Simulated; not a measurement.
**MoH3: competing structures**

These are results of DFT PBE, scalar-relativistic, plane waves, PAW, not measurements. All cells share a 420 eV cutoff and Γ-centred k meshes spaced at most about 0.3 Å⁻¹ (about 0.25 or finer for metals, 2π included). Spin is collinear in cells that carry moments; the others ran without spin or lost their moments.

Formation energies are uncorrected and refer to the elements' standard structures at the same level (H₂ as a molecule).

All energies are static (0 K, no zero-point motion). The comparison covers the computed candidates alone. For metals, differences of a few meV/atom aren't resolved. Kohn–Sham gaps at this level usually fall short of measured ones. With hydrogen, zero-point motion can shift formation energies by some tens of meV/atom. The magnetic state reached may not be the lowest.

Invented guesses were relaxed alike, and ends that match in structure, energy and magnetic state were merged. ΔE counts from the first row. Coordination counts H atoms around Mo (those within 1.25 times the shortest such distance or 1.15 times the sum of covalent radii; a plus sign parts nearer from farther groups). The ends were matched against large subsets of the Crystallography Open Database and the Materials Project, so a missing match doesn't prove that a structure is unreported.

```
#                                        reached from             type and space group  atoms  Å³/atom  coordination  ΔE (meV/atom)  gap on mesh (eV)           moments  in databases
1  a relaxed cell, shaken at random and relaxed again                  I-4m2 (No. 119)      8      7.2          Mo 7              0              0.00              none      no match
2                                    GeP3 type (R-3m)                   R-3m (No. 166)      8      6.3         Mo 12            188              0.00              none      no match
3                                  Gd3Ga type (Pm-3m)    Cu3Au (L1_2), Pm-3m (No. 221)      4      6.2         Mo 12            190              0.00  parallel, 0.6 μB      no match
4                                  Ti3Ir type (Pm-3n)             A15, Pm-3n (No. 223)      8      6.0         Mo 12            235              0.00  parallel, 0.8 μB      no match
5                                   Fe3Cu type (Cmmm)                    Cmmm (No. 65)      4      6.9          Mo 6            243              0.00              none      no match
6                         TiAl3 (D0_22) type (I4/mmm)  TiAl3 (D0_22), I4/mmm (No. 139)      4      5.8         Mo 12            264              0.00              none      no match
7                                  Li3In type (Fm-3m)     BiF3 (D0_3), Fm-3m (No. 225)      4      5.8        Mo 8+6            283              0.00              none      no match
8                                   TaF3 type (Pm-3m)            ReO3, Pm-3m (No. 221)      4     12.3          Mo 6            535              0.14  parallel, 1.3 μB      no match
9                                   ReO3 type (Pm-3m)            ReO3, Pm-3m (No. 221)      4     10.9          Mo 6            664              0.00              none      no match
```

The lowest: Space group I-4m2 (No. 119), tetragonal, a = 3.181 Å, c = 11.322 Å. H on a site of symmetry 2mm is surrounded by 2 Mo at 1.83 Å, 3 H at 1.85–1.87 Å, 1 H at 2.08 Å and 4 H at 2.25 Å; H on a second site of symmetry 2mm is surrounded by 2 Mo at 1.78 Å, 2 H at 1.93 Å, 1 H at 2.08 Å and 4 H at 2.25 Å; around H on a site of symmetry -4m2 lie 8 H at 1.87–1.93 Å and 2 Mo at 1.89 Å; around H on a second site of symmetry -4m2 lie 2 H at 1.85 Å and 4 Mo at 1.85 Å; Mo is surrounded by 7 H at 1.78–1.89 Å. Its energy over the elements is +0.13 eV/atom. The separate elements lie lower, so it is unstable against them. An observed structure of this formula, if there is one, may be missing.

```
CELL_PARAMETERS angstrom
-1.59050 1.59050 5.66119
1.59050 -1.59050 5.66119
1.59050 1.59050 -5.66119
ATOMIC_POSITIONS crystal
H 0.83702 0.83702 0.00000
H 0.65325 0.65325 0.00000
H 0.34675 0.34675 0.00000
H 0.16298 0.16298 0.00000
H 0.25000 0.75000 0.50000
H 0.00000 0.00000 0.00000
Mo 0.41685 0.91685 0.50000
Mo 0.08315 0.58315 0.50000
```

The second: Space group R-3m (No. 166), trigonal, a = 4.151 Å, c = 10.186 Å. Around H lie 1 Mo at 1.92 Å, 8 H at 2.04–2.11 Å, 2 Mo at 2.09 Å and 1 Mo at 2.24 Å; Mo is surrounded by 3 H at 1.92 Å, 6 H at 2.09 Å, 3 H at 2.24 Å and 3 Mo at 2.70 Å. Counting H atoms around Mo, the first has Mo 7 and the second has Mo 12. Shaken at random and relaxed again, row 3 came back. Cells without such a test can be saddle points. Some candidate types were left out of the draw beforehand, so a known form may be missing.
